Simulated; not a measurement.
Theory: DFT PBE, scalar-relativistic, plane waves, PAW. Settings: cutoff 420 eV, Γ-centred meshes spaced at most about 0.3 Å⁻¹, and about 0.25 Å⁻¹ or finer for metals (2π included), Gaussian smearing. No spin polarisation.

These are static total energies at zero pressure.

Two relaxed structures of AlAs3:

A.

Space group P6_322 (No. 182). a = 5.276 Å, b = 5.276 Å, c = 7.276 Å, α = 90.00°, β = 90.00°, γ = 120.00°
```tsv
atom	site	symmetry	x	y	z
Al	2d	3.2	0.6667	0.3333	0.2500
As	6g	.2.	0.2743	0.2743	0.0000
```

B.

Space group P6_3/mmc (No. 194). a = 4.057 Å, b = 4.057 Å, c = 13.219 Å, α = 90.00°, β = 90.00°, γ = 120.00°
```json
{"atom": "Al", "site": "2c", "symmetry": "-6m2", "x": "0.3333", "y": "0.6667", "z": "0.2500"}
{"atom": "As", "site": "2b", "symmetry": "-6m2", "x": "0.0000", "y": "0.0000", "z": "0.2500"}
{"atom": "As", "site": "4f", "symmetry": "3m.", "x": "0.3333", "y": "0.6667", "z": "0.5468"}
```

Question: Which form is favoured at zero pressure, and by what margin per atom?

Answer: B is lower, by 82 meV/atom. A has space group P6_322 (No. 182), 21.9 Å³/atom and no gap on its mesh; B has space group P6_3/mmc (No. 194), 23.6 Å³/atom and no gap. Counting As atoms around Al (those within 1.25 times the shortest such distance or 1.15 times the sum of covalent radii, 1.27 where that leaves under three), A has Al 6 and B has Al 3. A holds As–As units of three or more atoms (shortest 2.51 Å); in B the shortest As–As distance is 2.65 Å, near bonding range too. Even the lower one lies +0.08 eV/atom against the reference forms of the elements (uncorrected), so neither is stable at this level. In A, Al has 6 As at 2.65 Å; As has 2 As at 2.51 Å and 2 Al at 2.65 Å. In B, around Al lie 3 As at 2.34 Å; As on a site of symmetry -6m2 is surrounded by 3 Al at 2.34 Å; As on a site of symmetry 3m is surrounded by 3 As at 2.65 Å. Both come from invented guesses. The lowest form computed isn't among them: it has space group Aem2 (No. 39), 20.5 Å³/atom and lies 159 meV/atom below the best shown.

No dispersion correction is applied, so the spacing and binding between layers, chains or molecules are poorly described (P6_3/mmc), and this can change margins and order among such cells. Cells relaxed within their symmetry can be saddle points. Some structure types and database cells were kept out of the candidates from the start, so a known form may be missing.
